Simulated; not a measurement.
Method: DFT PBE, scalar-relativistic, plane waves, PAW. Settings: cutoff 420 eV, Γ-centred meshes spaced at most about 0.3 Å⁻¹, and about 0.25 Å⁻¹ or finer for metals (2π included), Gaussian smearing. No spin polarisation.

These are static total energies at zero pressure.

Two forms of TiTeAs₃ were relaxed alike.

A. Space group Pmmm (No. 47), orthorhombic, a = 3.045 Å, b = 4.112 Å, c = 9.182 Å. Ti has 6 As at 2.56–2.62 Å and 2 Ti at 3.05 Å; Te has 4 As at 2.85 Å and 2 Te at 3.05 Å; around As on a site of symmetry mm2 lie 1 Ti at 2.62 Å, 2 Te at 2.85 Å and 2 As at 3.05 Å; As on a site of symmetry mmm is surrounded by 4 Ti at 2.56 Å and 2 As at 3.05 Å.

B. Space group P4mm (No. 99), tetragonal, a = 4.193 Å, c = 7.425 Å. Around Ti lie 4 As at 2.57 Å and 4 As at 3.05 Å; around Te lie 4 As at 2.87 Å and 1 As at 3.25 Å; As on a site of symmetry 2mm has 2 Ti at 2.57 Å, 2 Te at 2.87 Å and 6 As at 2.97–3.04 Å; around As on a site of symmetry 4mm lie 4 As at 3.04 Å, 4 Ti at 3.05 Å and 1 Te at 3.25 Å.

Question: Which is lower in energy, and by how much?

Answer: A is lower, by 97 meV/atom. A has space group Pmmm (No. 47), 23.0 Å³/atom and no gap on its mesh; B has space group P4mm (No. 99), 26.1 Å³/atom and no gap. Counting As atoms around Te and Ti (those within 1.25 times the shortest such distance or 1.15 times the sum of covalent radii, 1.27 where that leaves under three; a plus sign parts nearer from farther groups), A has Ti 6, Te 4 and B has Ti 4+4, Te 4+1. The denser one is the lower, and pressure would at first widen the difference. Both come from invented guesses.

Spin–orbit coupling, which can matter for Te, is left out. Cells relaxed within their symmetry can be saddle points.
